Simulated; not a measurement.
InGaAs2, ordered on the zincblende lattice (P-4m2) with 4 atoms a cell, relaxed with r2SCAN in a plane-wave code. Space group P-4m2 (No. 115), tetragonal; conventional cell a = 4.156 Å, c = 5.914 Å, 25.53 Å³ an atom. Ga is surrounded by 4 As at 2.48 Å; As is surrounded by 2 Ga at 2.48 Å and 2 In at 2.62 Å; In is surrounded by 4 As at 2.62 Å.

The axes x, y and z are those of this cell:
```xyz
4
Lattice="4.1560 0.0000 0.0000 0.0000 4.1560 0.0000 0.0000 0.0000 5.9135" Properties=species:S:1:pos:R:3 pbc="T T T"
Ga    0.0000    0.0000    0.0000
As    0.0000    2.0780    1.3605
In    2.0780    2.0780    2.9568
As    2.0780    0.0000    4.5530
```

Unstrained: The HSE06 gap is direct at Γ: 0.656 eV. Meshes: HSE06 4×4×4. Strains are changes of length per length. After each strain the atoms were relaxed again with r2SCAN within the symmetry that the strain leaves, so tilts or polar shifts that break it weren't tested; points keep the names that they have in the unstrained zone. No spin polarisation and no zero-point or thermal motion; the cell was built from a prototype and may be hypothetical.

Problem. Estimate what uniaxial +1.29 % along x, other directions held does to the gap.

Solution. HSE06: the gap goes from 0.656 to 0.534 eV (-0.122 eV); with HSE06 the top three valence levels at Γ, grouped 2+1 from the top over 138 meV, become 1+1+1 over 148 meV.

Spin-orbit coupling is left out, which matters wherever the heavy atoms make up the band edges.

The meshes of the hybrids are coarse, so their gaps aren't converged to the digits shown.

The splittings at Γ are without spin-orbit coupling, which regroups them where it is of like size or larger.

Timing: 5 timed runs behind this (inputs of 4 atoms) needed 13 s to 2.3 min of wall time each (median 51 s), on 2 to 4 threads of Arm Neoverse V1 (where recorded). Among them: r2SCAN relaxation, 51 s on 2 threads; HSE06 single point (2 runs), 87 s to 2.3 min each on 2 to 4 threads. This isn't a like-for-like benchmark. Some hosts were shared, so the times are rough. The program was a development build.
